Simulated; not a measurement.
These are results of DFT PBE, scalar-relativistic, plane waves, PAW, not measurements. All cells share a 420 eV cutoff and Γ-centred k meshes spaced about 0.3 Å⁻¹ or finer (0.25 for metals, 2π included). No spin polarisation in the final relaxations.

All energies are static (0 K, no zero-point motion). All come from trial cells, and lower structures may exist.

Question: Order these relaxed structures of Hf7N by energy, lowest first, with the energy over the lowest of them.
A. Space group P-3m1 (No. 164), trigonal, a = 3.203 Å, c = 18.049 Å. Around Hf on a site of symmetry 3m lie 3 N at 2.26 Å and 12 Hf at 3.19–3.20 Å; around Hf on a second site of symmetry 3m lie 12 Hf at 3.16–3.20 Å; Hf on a third site of symmetry 3m has 12 Hf at 3.16–3.20 Å; around N lie 6 Hf at 2.26 Å; 1 more site not described.
B. Space group P6_3/mmc (No. 194), hexagonal, a = 3.209 Å, c = 35.810 Å. Hf on a site of symmetry 3m has 12 Hf at 3.13–3.21 Å; Hf on a site of symmetry -6m2 is surrounded by 12 Hf at 3.13–3.21 Å; around Hf on a second site of symmetry 3m lie 3 N at 2.26 Å and 12 Hf at 3.18–3.21 Å; around N lie 6 Hf at 2.26 Å; 1 more site not described.

Answer: B (0 meV/atom), A (29 meV/atom). Forms: B P6_3/mmc; A P-3m1. Counting Hf atoms around N (those within 1.25 times the shortest such distance or 1.15 times the sum of covalent radii, 1.27 where that leaves under three): B has N 6; A has N 6.

These runs have no spin–orbit coupling, which can matter for Hf. A magnetic state wasn't ruled out in cells without spin, among them P-3m1. Cells relaxed within their symmetry can be saddle points. Some candidate types were left out of the draw beforehand, so a known form may be missing.

Cost: 4 of the runs behind this (PBE cell relaxation; inputs of 8 to 16 atoms) took 43 s to 13 min of wall time each, on one thread of AMD EPYC 7R43 (Zen 3). Launch command: `dft run input.yaml --threads 1 --pin off --max-ram 2560MiB --backend cpu --events-out ev --progress --plain --runs-dir out`. The hosts were shared, so the times are rough. The program was a development build.
